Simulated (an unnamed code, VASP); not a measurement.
**TiC in two plane-wave programs**

Wanted: the spread between two codes on one cell, functional and k mesh. The cell is generated by rule, not measured, and may not be a known phase. The cell is taken from a series of runs on this material, whose earlier steps may have relaxed, scaled, displaced or heated it; both programs get it as it stands.

Main program and level: unnamed code; plane waves, with VASP 6.6.1 beside it; PBE.

The structure was built from a prototype and need not be the compound's stable phase.

### 1. The starting structure

Symmetry: P6_3/mmc, No. 194, hexagonal system. The conventional cell has a = 3.615 Å, b = 3.615 Å, c = 4.287 Å, α = 90.00°, β = 90.00°, γ = 120.00°. Nearest to Ti lie 5 C at 2.09 to 2.14 Å. C has 5 Ti at 2.09 to 2.14 Å nearest. Farther neighbours are not listed.

### 2. The unnamed code: zone-centre phonons, PBE

The unnamed code runs on its default PAW (the set named soft_2) files.

Second derivatives magnify differences that forces hide, and they need a tight electronic threshold.

input.yaml reads:

```yaml
crystal:
  lattice:
    - [3.6148821752, -3.111e-06, 0.0]
    - [-1.8074383934, 3.1305813509, 0.0]
    - [0.0, 0.0, 4.2869033657]
  atoms:
    - { symbol: Ti, position: [0.3333333333, 0.6666666667, 0.25] }
    - { symbol: Ti, position: [0.6666666667, 0.3333333333, 0.75] }
    - { symbol: C, position: [0.6666666667, 0.3333333333, 0.25] }
    - { symbol: C, position: [0.3333333333, 0.6666666667, 0.75] }
kpoints:
  mp_grid: { grid: [15, 15, 12] }
hamiltonian:
  xc: pbe
scf:
  occupations: { method: methfessel_paxton, width: 0.2 }
output:
  eigenvalues: true
phonons:
  method: dfpt
  qmesh: [3, 3, 4]
  temperatures: { t_max: 1000, t_step: 50 }
  qpath:
    path:
      - [[0.0, 0.0, 0.0], [0.5, 0.0, 0.0], [0.33333333, 0.33333333, 0.0], [0.0, 0.0, 0.0], [0.0, 0.0, 0.5], [0.5, 0.0, 0.5], [0.33333333, 0.33333333, 0.5], [0.0, 0.0, 0.5]]
      - [[0.5, 0.0, 0.5], [0.5, 0.0, 0.0]]
      - [[0.33333333, 0.33333333, 0.5], [0.33333333, 0.33333333, 0.0]]
    npoints: 10
```

On the command line:

```console
> dft run input.yaml --threads 4 --pin off --max-ram 7168MiB --backend cpu --events-out ev --progress --plain --runs-dir out
```

Numbers of over 12 decimals in the logs are rounded to 6 here.

Log:

```text
Warning: phonons: the dynamical matrix that this run interpolates holds no multipole term above the dipole-dipole one, and a site of this crystal is no centre of inversion, so its interpolated transverse optical and acoustic branches and sound speeds can stay off near Gamma, and the density of states and the thermodynamics with them. What a run solves at a wave vector of phonons.qpoints, Gamma apart, where the deck admits one, is free of this, and under fd what a larger phonons.supercell samples
Engine: dft, x86_64-unknown-linux-gnu
Pseudopotentials: kind: paw
Pseudopotential: Ti, paw, valence charge 12, recommended cutoff 420 eV (normal), Ti.paw
Pseudopotential: C, paw, valence charge 4, recommended cutoff 420 eV (normal), C.paw
Functional definition: PBE
  parameter kappa = 0.804
  parameter beta = 0.066725
  exchange = pbe_x(kappa = kappa, mu = beta*pi^2/3)
  correlation = pbe_c(beta = beta)
Crystal: 4 atoms, lattice volume = 48.514 Å³
Basis set: ecut = 420 eV, 939 PW (Γ), exchange–correlation on 50×50×60 points (8 copies of the dense FFT grid, shifted against one another)
Bands: 20, of which v1, the nominal top of the filled ones, is band 16 counted from 1 (15 counted from 0)
Symmetry: 24 space group operations
k-points: 189 of 2700
Non-local potential: Ti, projectors of the file, l = 0: 3, l = 1: 2, l = 2: 3, l = 3: 1
Non-local potential: C, projectors of the file, l = 0: 2, l = 1: 2, l = 2: 1
PAW form: soft (Blöchl's): semilocal exchange-correlation on the pseudo side does not see the compensation charge
PAW one-centre angular grid: Ti, 590 points (default); XC on 64 Gauss nodes
PAW one-centre angular grid: C, 110 points (default); XC on 64 Gauss nodes
Initial density: superposition of atomic densities (neutral atoms: chi_scale 0, normalization atom), corrected by the library's trained network
Initial wavefunctions: pseudopotential atomic-orbital guess
Functional: x = pbe(κ = 0.804, μ = 0.219515), c = pbe(β = 0.066725)
SCF iter   1: F=—  HF=-5503.567391 eV  |F-HF|=—  |Δ(HF+E_count)|=         —  Δρ=7.02e-3  dr2=1.40e-2  ethr=1.77e-3  ⟨swp⟩=4.1  Hψ=15580  notcnv=0
preconditioner: auto → Kerker (q_TF=auto, 2.545 Å⁻¹)  [metal: Δε(μ)=0.059 eV  Ē_g=6.289 eV  σ=0.200 eV  W_gap=0.25  n_scr=20 (ndim 8)  ℏωp=21.3 eV  f_vac=0.000  D(μ)=0.38/eV (n_scr^D=0)]
SCF iter   2: F=—  HF=-5503.563166 eV  |F-HF|=—  |Δ(HF+E_count)|=   4.23e-3  S|Δr|=    0.00e0  Δρ=3.48e-3  dr2=3.35e-3  ethr=4.39e-5  ⟨swp⟩=1.2  Hψ=5378  notcnv=0
SCF iter   3: F=—  HF=-5503.561964 eV  |F-HF|=—  |Δ(HF+E_count)|=   1.20e-3  S|Δr|=    0.00e0  Δρ=6.58e-4  dr2=2.18e-4  ethr=1.05e-5  ⟨swp⟩=2.8  Hψ=6777  notcnv=0
SCF iter   4: F=—  HF=-5503.561907 eV  |F-HF|=—  |Δ(HF+E_count)|=   5.77e-5  S|Δr|=    0.00e0  Δρ=1.76e-4  dr2=1.72e-5  ethr=6.80e-7  ⟨swp⟩=2.1  Hψ=5103  notcnv=0
SCF iter   5: F=—  HF=-5503.561902 eV  |F-HF|=—  |Δ(HF+E_count)|=   4.70e-6  S|Δr|=    0.00e0  Δρ=5.31e-5  dr2=2.07e-6  ethr=5.37e-8  ⟨swp⟩=2.2  Hψ=4952  notcnv=0
SCF iter   6: F=—  HF=-5503.561903 eV  |F-HF|=—  |Δ(HF+E_count)|=   1.36e-6  S|Δr|=    0.00e0  Δρ=1.47e-5  dr2=1.02e-7  ethr=6.47e-9  ⟨swp⟩=2.1  Hψ=4789  notcnv=0
SCF iter   7: F=—  HF=-5503.561903 eV  |F-HF|=—  |Δ(HF+E_count)|=   6.23e-8  S|Δr|=    0.00e0  Δρ=3.27e-6  dr2=5.03e-9  ethr=3.19e-10  ⟨swp⟩=2.0  Hψ=5265  notcnv=0
SCF iter   8: F=—  HF=-5503.561903 eV  |F-HF|=—  |Δ(HF+E_count)|=   2.41e-9  S|Δr|=    0.00e0  Δρ=4.75e-7  dr2=8.44e-11  ethr=1.57e-11  ⟨swp⟩=2.1  Hψ=5313  notcnv=0
SCF iter   9: F=-5503.561903 eV  HF=-5503.561903 eV  |F-HF|=9.09e-13  |Δ(HF+E_count)|=  8.91e-11  S|Δr|=    0.00e0  Δρ=8.41e-8  dr2=2.81e-12  ethr=1.00e-12  ⟨swp⟩=5.3  Hψ=15313  notcnv=0
SCF 1 converged in 9 iterations: F = -5503.561903 eV  dr2 = 2.81e-12
  greatest PAW one-centre occupation: 0.999 electrons in one spin orbital (limit 2), on the Ti atom at site 1 (counted from 0), in its partial waves of l = 0
Initial density: read from a saved state, or passed on in memory by an earlier SCF of this step, an earlier step, the calling program or the single point that the run made first
iter 1 solved again at ethr=2.77e-8 eV; its pass at ethr=3.10e-3 eV (dr2=8.86e-6 eV) is discarded
SCF iter   1: F=—  HF=-5503.561902 eV  |F-HF|=—  |Δ(HF+E_count)|=         —  Δρ=2.21e-7  dr2=1.03e-11  ethr=2.77e-8  ⟨swp⟩=3.6  Hψ=25757  notcnv=0
eigensolver tolerance schedule: the retry pair's looser diagonalisation over-reported the residual by 862647.44 of it (diagonalisation noise at an unbounded share of the residual, at the tolerance the schedule requests for it); recorded, not acted on — ethr = c·dr2/N_el stays at c = 1.0e-1
preconditioner: auto → Kerker (q_TF=auto, 2.545 Å⁻¹)  [metal: Δε(μ)=0.032 eV  Ē_g=6.299 eV  σ=0.200 eV  W_gap=0.14  n_scr=20 (ndim 8)  ℏωp=21.3 eV  f_vac=0.000  D(μ)=0.39/eV (n_scr^D=0)]
SCF iter   2: F=—  HF=-5503.561903 eV  |F-HF|=—  |Δ(HF+E_count)|=   1.54e-6  S|Δr|=    0.00e0  Δρ=1.11e-7  dr2=2.96e-12  ethr=1.00e-12  ⟨swp⟩=2.0  Hψ=14090  notcnv=0
SCF iter   3: F=-5503.561903 eV  HF=-5503.561903 eV  |F-HF|=0.00e0  |Δ(HF+E_count)|=  1.82e-12  S|Δr|=    0.00e0  Δρ=7.14e-8  dr2=1.31e-12  ethr=1.00e-12  ⟨swp⟩=1.0  Hψ=8316  notcnv=0
SCF 2 converged in 3 iterations: F = -5503.561903 eV  dr2 = 1.31e-12
[...]
NSCF: frozen V_eff on 3150 k-points
DFPT response loops at q = (0, 0.333333, -0.5) (fractional): mixed as the last ones told, above
NSCF: frozen V_eff on 3150 k-points
DFPT response loops at q = (0.333333, 0.333333, 0) (fractional): mixed as the last ones told, above
NSCF: frozen V_eff on 5400 k-points
DFPT response loops at q = (0.333333, 0.333333, 0.25) (fractional): mixed as the last ones told, above
phonons.qmesh, q = [0.3333, 0.3333, 0.2500]: its response loops start from zero, take more passes and end by a threshold: the memory limit or budget leaves too little room for the subspace of the ground state's own states beside the solves, or none could be made (phonons.method)
NSCF: frozen V_eff on 3150 k-points
DFPT response loops at q = (0.333333, 0.333333, -0.5) (fractional): mixed as the last ones told, above
SCF converged after 9 iterations
Stability not checked: this state was not tested for a lower state beside it, because cold or Methfessel-Paxton smearing, or corrected tetrahedra, fill the levels in a way that the test cannot read (fill_not_monotonic; see scf.lower_state_search)
Free energy (F): -5503.561903 eV
Harris-Foulkes:  -5503.561903 eV  (|F-HF|=9.09e-13)
Internal energy: -5503.563283 eV  (E = F + TS)
E sigma→0 (E₀):  -5503.562248 eV
Entropy (-TS):   0.001380 eV (0.345 meV/atom)
Fermi energy:    11.558017 eV
--- Per-component energies (eV) ---
  E_band       = -314.992850
  E_kinetic    = 722.584418
  E_local      = -1971.605009  (includes V_loc(G=0)·N_el)
  E_nonlocal   = 65.012543
  E_hartree    = 792.862485
  E_xc         = -293.185183
  E_vxc        = -365.848960  (∫ρ·V_xc dr)
  E_paw        = -2290.749115  (= ΣΔE_a)
  E_vpaw       = -350.861095  (= ΣTr[D̂ρ^β])
  E_aug_tail   = 0.000307  (compensation charges beyond the density's cutoff)
  E_ewald      = -2528.483729
  E_smearing   = 0.001380  (= −TS)
  E_closure    = -0.000000  (closes the sum)
  Σ components = -5503.561903   (vs F -5503.561903, Δ=0.00e0)
--- Band table (eV; the first three rows and the last of 189) ---
  k-point 0: bands = [... 12 lower, 9.0723, 9.0723, 9.1168, 12.3068, 12.3068, 13.3586, 13.6028, 14.5213]
  k-point 1: bands = [... 12 lower, 9.0156, 9.0309, 9.0309, 12.4030, 12.4030, 12.5590, 14.2706, 14.5474]
  k-point 2: bands = [... 12 lower, 8.8681, 8.9267, 8.9267, 11.6040, 12.6665, 12.6665, 14.6070, 14.6070]
  k-point 188: bands = [... 12 lower, 9.0061, 9.0061, 9.8769, 9.8769, 12.4794, 12.4794, 14.8493, 14.8493]
--- Phonons (Γ-DFPT): 4 representative perturbations + reference (Σ response iterations 12) ---
  ASR residual: 9.468e-5 → 0.000e0 eV/Å²; symmetrization residual: 1.865e-6 eV/Å²
  ASR residual per site (eV/Å²): 1.00e-5 1.00e-5 9.47e-5 9.47e-5
  Γ frequencies (cm⁻¹): 0.00 0.00 0.00 291.70 309.92 309.92 377.73 561.10 561.10 579.83 589.60 589.60
--- Phonons (arbitrary-q DFPT): 9 irreducible q on the 3×3×4 mesh ---
  q = [0.0000, 0.0000, 0.0000] (star 1, of the zone-centre solve; hermiticity 2.43e-7, symmetrization 8.84e-9): -0.00 -0.00 0.00 291.70 309.92 309.92 377.73 561.10 561.10 579.83 589.60 589.60
  q = [0.0000, 0.0000, 0.2500] (star 2, 4 solved perturbations in 3360 linear systems a pass and spin channel, the states on 1356 of 2700 k-point pairs; hermiticity 2.57e-7, symmetrization 2.51e-8): 112.54 112.54 198.23 284.98 284.98 372.31 547.90 565.71 565.71 575.87 575.87 605.56
  q = [0.0000, 0.0000, -0.5000] (star 1, 4 solved perturbations in 1960 linear systems a pass and spin channel, the states on 791 of 2700 k-point pairs; hermiticity 9.72e-8, symmetrization 1.31e-8): 212.19 212.19 212.19 212.19 324.13 324.13 568.32 568.32 568.32 568.32 633.43 633.43
  q = [0.0000, 0.3333, 0.0000] (star 6, 6 solved perturbations in 7980 linear systems a pass and spin channel, the states on 1575 of 2700 k-point pairs; hermiticity 2.34e-7, symmetrization 3.83e-8): 84.95 191.49 256.31 328.20 349.40 350.45 472.60 542.95 558.10 566.80 612.18 654.03
  q = [0.0000, 0.3333, 0.2500] (star 12, 6 solved perturbations in 13680 linear systems a pass and spin channel, the states on 2700 of 2700 k-point pairs; hermiticity 6.10e-7, symmetrization 3.75e-7): 148.17 203.48 295.63 306.66 323.98 397.52 529.35 542.44 556.55 563.06 649.99 670.82
  q = [0.0000, 0.3333, -0.5000] (star 6, 6 solved perturbations in 7980 linear systems a pass and spin channel, the states on 1575 of 2700 k-point pairs; hermiticity 1.02e-7, symmetrization 2.49e-8): 238.79 238.79 240.29 240.29 396.70 396.70 550.31 550.31 553.83 553.83 685.24 685.24
  q = [0.3333, 0.3333, 0.0000] (star 2, 4 solved perturbations in 3794 linear systems a pass and spin channel, the states on 1575 of 2700 k-point pairs; hermiticity 2.47e-7, symmetrization 4.00e-8): 205.47 290.48 290.48 325.63 325.63 355.31 504.14 536.83 536.83 595.54 631.31 631.31
  q = [0.3333, 0.3333, 0.2500] (star 4, 4 solved perturbations in 6504 linear systems a pass and spin channel, the states on 2700 of 2700 k-point pairs; hermiticity 1.15e-6, symmetrization 5.48e-7): 230.92 261.73 261.73 339.71 386.16 386.16 527.96 527.96 533.10 586.57 663.77 663.77
  q = [0.3333, 0.3333, -0.5000] (star 2, 4 solved perturbations in 3794 linear systems a pass and spin channel, the states on 1575 of 2700 k-point pairs; hermiticity 8.05e-8, symmetrization 9.06e-9): 244.42 244.42 290.46 290.46 426.77 426.77 524.73 524.73 562.97 562.97 690.09 690.09
  sum rule: each row above includes the acoustic sum rule's correction from the zone centre's row sums; it moved no ω² by more than (1.46 cm⁻¹)²
  mesh force constants: q→R imaginary residual 1.21e-16; ASR residual 9.468e-5 → 0.000e0 eV/Å²; symmetrization residual 1.954e-14 eV/Å²
  interpolated dispersion: 93 rows × 12 modes
  density of states and harmonic sums: on the 21×21×16 q-mesh, interpolated from the force constants of a 3×3×4 supercell (no non-analytic term)
  largest difference from the sums on the solved wave vectors: F 1.65e-2 eV, S 2.37e-5 and C_V 7.14e-6 eV/K
  zero-point energy: 0.320201 eV/cell   skipped modes (ω ≤ 0): 3   left out of the sums: 3.54e-5 of the cell's modes: C_V's classical limit lies that fraction below 3 k_B per atom; for a crystal, a wire or a layer, F and S can be off by more, and a phonons.interpolated_qmesh denser along its periods is the remedy for the sampling
```

Run time: 16 min. Hardware: 4 threads of Intel Xeon 6975P-C (Granite Rapids), shared host; peak memory 5.1 GiB.

(Part 1 of 3 ends here.)

[Lines on the potential files, build, host, timing and source positions are cut from VASP's logs without a mark.]

[Logs are printed without paths, hosts, clocks, repeated set-up lines and the standing remarks that a program may print on its own settings, such as how far it seeks lower states.]

[Hosts, paths, dates, database ids (printed as entryN), source tags and the programs' standing remarks are cut or masked in the printed files.]

[VASP runs that did not converge can be left out without a line of their own.]
